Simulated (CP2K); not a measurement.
Wanted: the native input for a CP2K 2026.2 run.

| Item | Value |
| --- | --- |
| Task | single point |
| Functional | PBE |
| Potentials or basis | POTENTIAL_UZH Ti GTH-PBE-q12, As GTH-PBE-q5; TZVP-MOLOPT-PBE-GTH basis |
| Density cutoff | 6123 eV |
| k mesh | 8 × 8 × 8 |
| Occupations | fermi-dirac, width 0.05 eV |
| Spin | no spin polarisation |
| SCF solver | diagonalisation with k points |
| Quickstep method | GPW |
| EPS_DEFAULT | 1.0E-10 |
| EPS_SCF | 1.0E-6 |
| MAX_SCF | 100 |
| SCF_GUESS | ATOMIC |
| k points reduced by the point group | yes |
| Mesh centred on Gamma | yes |
| CHOLESKY | OFF |
| EPS_EIGVAL | 1.0E-7 |
| MIXING METHOD | BROYDEN_MIXING |
| MIXING ALPHA | 0.4 |
| NBUFFER | 8 |
| NGRIDS | 5 |
| Basis sets | Ti TZVP-MOLOPT-PBE-GTH-q12, As TZVP-MOLOPT-PBE-GTH-q5 |
| Potentials | Ti GTH-PBE-q12 of POTENTIAL_UZH, As GTH-PBE-q5 of POTENTIAL_UZH |
| ADDED_MOS | [13] |
| REL_CUTOFF (Ry) | 60 Ry |
| MIXING BETA (1/bohr) | 1.5 1/bohr |
| CUTOFF of the grids | 450 Ry |

TiAs:

```
CELL_PARAMETERS angstrom
4.07516 0.00000 0.00000
2.03758 3.52919 0.00000
2.03758 1.17640 3.32735
ATOMIC_POSITIONS crystal
Ti 0.00000 0.00000 0.00000
As 0.75000 0.75000 0.75000
```

The cell was built by a generator and needn't be a form met in nature.

These files were run (other wordings do the same):

tias_scf.inp

```
&GLOBAL
  PROJECT tias_scf
  RUN_TYPE ENERGY_FORCE
  PRINT_LEVEL LOW
&END GLOBAL
&FORCE_EVAL
  METHOD QS
  STRESS_TENSOR ANALYTICAL
  &DFT
    BASIS_SET_FILE_NAME BASIS_MOLOPT_UZH
    POTENTIAL_FILE_NAME POTENTIAL_UZH
    &MGRID
      CUTOFF 450
      REL_CUTOFF 60
      NGRIDS 5
    &END MGRID
    &QS
      METHOD GPW
      EPS_DEFAULT 1.0E-10
    &END QS
    &KPOINTS
      SCHEME MONKHORST-PACK 8 8 8
      GAMMA_CENTERED T
      SYMMETRY T
      SYMMETRY_BACKEND SPGLIB
    &END KPOINTS
    &SCF
      SCF_GUESS ATOMIC
      EPS_SCF 1.0E-6
      MAX_SCF 100
      ADDED_MOS 13
      CHOLESKY OFF
      EPS_EIGVAL 1.0E-7
      &DIAGONALIZATION ON
        ALGORITHM STANDARD
      &END DIAGONALIZATION
      &MIXING ON
        METHOD BROYDEN_MIXING
        ALPHA 0.4
        BETA 1.5
        NBUFFER 8
      &END MIXING
      &SMEAR ON
        METHOD FERMI_DIRAC
        ELECTRONIC_TEMPERATURE 580.23
      &END SMEAR
    &END SCF
    &XC
      &XC_FUNCTIONAL
        &GGA_X_PBE
        &END GGA_X_PBE
        &GGA_C_PBE
        &END GGA_C_PBE
      &END XC_FUNCTIONAL
    &END XC
    &PRINT
      &KPOINTS ON
      &END KPOINTS
      &MULLIKEN ON
      &END MULLIKEN
      &MO ON
        ENERGIES T
        OCCUPATION_NUMBERS T
        &EACH
          QS_SCF 0
        &END EACH
        ADD_LAST NUMERIC
      &END MO
      &LOWDIN ON
      &END LOWDIN
      &HIRSHFELD ON
        SHAPE_FUNCTION DENSITY
      &END HIRSHFELD
    &END PRINT
  &END DFT
  &SUBSYS
    &CELL
      A 4.0751553749 0.0000000000 0.0000000000
      B 2.0375776875 3.5291880791 0.0000000000
      C 2.0375776875 1.1763960264 3.3273504304
      PERIODIC XYZ
    &END CELL
    &COORD
      Ti  0.0000000000 0.0000000000 0.0000000000
      As  6.1127330624 3.5291880791 2.4955128228
    &END COORD
    &KIND Ti
      BASIS_SET TZVP-MOLOPT-PBE-GTH-q12
      POTENTIAL GTH-PBE-q12
    &END KIND
    &KIND As
      BASIS_SET TZVP-MOLOPT-PBE-GTH-q5
      POTENTIAL GTH-PBE-q5
    &END KIND
    &PRINT
      &ATOMIC_COORDINATES ON
      &END ATOMIC_COORDINATES
      &CELL ON
      &END CELL
    &END PRINT
  &END SUBSYS
  &PRINT
    &FORCES ON
    &END FORCES
    &STRESS_TENSOR ON
    &END STRESS_TENSOR
  &END PRINT
&END FORCE_EVAL
```

Potentials or basis: POTENTIAL_UZH Ti GTH-PBE-q12, As GTH-PBE-q5; TZVP-MOLOPT-PBE-GTH basis.

Run with:

```sh
$ OMP_NUM_THREADS=1 cp2k.psmp -i tias_scf.inp -o tias_scf.out
```

Results of the run:

| Property | Result |
| --- | --- |
| Pressure | 0.7 GPa |
| Band gap on the k mesh | none (metal or under the smearing width) |
| Mulliken charges | Ti +0.11; As -0.11 e |
| Hirshfeld charges | Ti +0.18; As -0.18 e |

Caveat: Mulliken charges move with the basis; the basis of atomic orbitals isn't converged, which shifts pressures, moduli and gaps.

Wall time 42 s on 1 thread of Arm Neoverse V2, with other jobs on the host, peak memory 0.3 GiB.
